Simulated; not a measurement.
Input

```yaml
crystal:
  lattice:
    - [-1.3881999477, 1.3881999477, 1.3881999477]
    - [1.3881999477, -1.3881999477, 1.3881999477]
    - [1.3881999477, 1.3881999477, -1.3881999477]
  atoms:
    - { symbol: Fe, position: [0.0, 0.0, 0.0] }
hamiltonian:
  xc: revpbe
  pseudopotentials:
    kind: paw_fr
    paw:
      Fe: "pseudopotentials/Fe.paw"
basis:
  ecutwfc: 420
  fft_grid_basis: typed
kpoints:
  mp_grid: { grid: [16, 16, 16], shift: [0, 0, 0] }
magnetization:
  noncollinear: true
  spin_orbit: true
scf:
  occupations: { method: fermi_dirac, width: 0.1 }
```

and its output:

```
Engine: dft, x86_64-unknown-linux-gnu
Pseudopotentials: kind: paw_fr
Pseudopotential: Fe, paw_fr, valence charge 16, recommended cutoff 420 eV (normal) 
Functional definition: revPBE
  parameter kappa = 1.245
  parameter beta = 0.06672455060314922
  exchange = pbe_x(kappa = kappa, mu = beta*pi^2/3)
  correlation = pbe_c(beta = beta)
non-collinear run that drives no moment, with spin-orbit: no starting moment large enough to seed its density (crystal.atoms[].spin), no starting occupations that ask for one, no magnetisation constraint and no magnetic field, so the semilocal B_xc is pinned to zero
Crystal: 1 atoms, lattice volume = 10.701 Å³
Basis set: ecut = 420 eV, 201 PW (Γ)
Bands: 24, of which v1, the nominal top of the filled ones, is band 16 counted from 1 (15 counted from 0)
Symmetry: 48 space group operations + 48 with time reversal
Magnetic group: BNS 229.141 (UNI 1643), of the structure as read, at distance tolerance 2.2e-5 Å
k-points: 145 of 4096
Projection manifold: j_resolved (fully-relativistic pseudo-atomic orbitals)
Non-local potential: Fe, projectors of the file, l = 0: 3, l = 1: 4, l = 2: 6, l = 3: 2
PAW form: soft (Blöchl's): semilocal exchange-correlation on the pseudo side does not see the compensation charge
PAW frozen core: Fe, regenerated for the run's functional, and the local potential with it (the file was generated under x = pbe(κ = 0.804, μ = 0.2195149727645171), c = pbe(β = 0.06672455060314922))
PAW one-centre angular grid: Fe, 590 points (default); XC on 64 Gauss nodes
Initial density: superposition of atomic densities (chi_scale 0.1, normalization cell)
Initial wavefunctions: pseudopotential atomic-orbital guess
Functional: x = revpbe(κ = 1.245, μ = 0.2195149727645171), c = pbe(β = 0.06672455060314922)
SCF iter   1: F=—  HF=-4483.804037 eV  |F-HF|=—  |Δ(HF+E_count)|=         —  Δρ=1.02e-1  dr2=6.57e-1  dr2_m=0.00e0 (ungated)  ethr=3.10e-3  |M|=0.00e0 ∫|m|=0.00e0 μB  |m|>n=0.0e0 m-floor=0.0e0 τ_xc=0.0e0  β_m=0.30  ⟨swp⟩=6.3  Hψ=8660  notcnv=0  defer=38
SCF iter   2: F=—  HF=-4483.656606 eV  |F-HF|=—  |Δ(HF+E_count)|=   1.47e-1  Δρ=1.60e-2  dr2=5.03e-3  dr2_m=0.00e0 (ungated)  ethr=3.10e-3  |M|=0.00e0 ∫|m|=0.00e0 μB  |m|>n=0.0e0 m-floor=0.0e0 τ_xc=0.0e0  β_m=0.30  ⟨swp⟩=2.8  Hψ=3304  notcnv=0  defer=120
SCF iter   3: F=—  HF=-4483.639325 eV  |F-HF|=—  |Δ(HF+E_count)|=   1.73e-2  Δρ=1.43e-2  dr2=7.06e-3  dr2_m=0.00e0 (ungated)  ethr=3.15e-5  |M|=0.00e0 ∫|m|=0.00e0 μB  |m|>n=0.0e0 m-floor=0.0e0 τ_xc=0.0e0  β_m=0.50  ⟨swp⟩=2.0  Hψ=3278  notcnv=0  defer=120
SCF iter   4: F=—  HF=-4483.627491 eV  |F-HF|=—  |Δ(HF+E_count)|=   1.18e-2  Δρ=2.00e-3  dr2=2.50e-4  dr2_m=0.00e0 (ungated)  ethr=3.15e-5  |M|=0.00e0 ∫|m|=0.00e0 μB  |m|>n=0.0e0 m-floor=0.0e0 τ_xc=0.0e0  β_m=0.75  ⟨swp⟩=2.1  Hψ=2724  notcnv=0  defer=120
SCF iter   5: F=—  HF=-4483.627508 eV  |F-HF|=—  |Δ(HF+E_count)|=   1.64e-5  Δρ=4.05e-4  dr2=6.25e-6  dr2_m=0.00e0 (ungated)  ethr=1.56e-6  |M|=0.00e0 ∫|m|=0.00e0 μB  |m|>n=0.0e0 m-floor=0.0e0 τ_xc=0.0e0  β_m=0.86  ⟨swp⟩=2.6  Hψ=2468  notcnv=0  defer=120
SCF iter   6: F=—  HF=-4483.627504 eV  |F-HF|=—  |Δ(HF+E_count)|=   3.89e-6  Δρ=2.84e-5  dr2=1.40e-8  dr2_m=0.00e0 (ungated)  ethr=6.25e-10  |M|=0.00e0 ∫|m|=0.00e0 μB  |m|>n=0.0e0 m-floor=0.0e0 τ_xc=0.0e0  β_m=0.90  ⟨swp⟩=2.2  Hψ=5466  notcnv=0
SCF iter   7: F=-4483.627504 eV  HF=-4483.627504 eV  |F-HF|=1.96e-10  |Δ(HF+E_count)|=   1.96e-9  Δρ=2.15e-6  dr2=3.38e-10  dr2_m=0.00e0 (ungated)  ethr=8.74e-11  |M|=0.00e0 ∫|m|=0.00e0 μB  |m|>n=0.0e0 m-floor=0.0e0 τ_xc=0.0e0  ⟨swp⟩=1.0  Hψ=4152  notcnv=0
SCF 1 converged in 7 iterations: F = -4483.627504 eV  dr2 = 3.38e-10
SCF converged after 7 iterations
Magnetization: |M| = 0.0000 μB,  M = (+0.0000, +0.0000, +0.0000) μB
Absolute magnetization: 0.0000 μB (∫|m|)
  site 0: m = (+0.0000, +0.0000, +0.0000) μB, |m| = 0.0000 μB  (R = 0.99 Å)
Free energy (F): -4483.627504 eV
Harris-Foulkes:  -4483.627504 eV  (|F-HF|=1.96e-10)
Internal energy: -4483.520488 eV  (E = F + TS)
E sigma→0 (E₀):  -4483.573996 eV
Entropy (-TS):   -0.107016 eV (-107.016 meV/atom)
Fermi energy:    20.128212 eV
--- Per-component energies (eV) ---
  E_band       = -191.412169
  E_kinetic    = 353.141659
  E_local      = -1986.741112  (includes V_loc(G=0)·N_el)
  E_nonlocal   = 214.532801
  E_hartree    = 838.055612
  E_xc         = -118.802539
  E_vxc        = -152.921977  (∫ρ·V_xc dr)
  E_paw        = -1367.713690  (= ΣΔE_a)
  E_vpaw       = -295.536575  (= ΣTr[D̂ρ^β])
  E_aug_tail   = 0.000730  (compensation charges beyond the density's cutoff)
  E_ewald      = -2415.959589
  E_core_change = -0.034359  (= ΣΔE_core)
  E_smearing   = -0.107016  (= −TS)
  E_closure    = 0.000000  (closes the sum)
  Σ components = -4483.627504   (vs F -4483.627504, Δ=0.00e0)
```

Timing: the run behind this took 8.5 s on one thread (processor not recorded). The program was a development build.
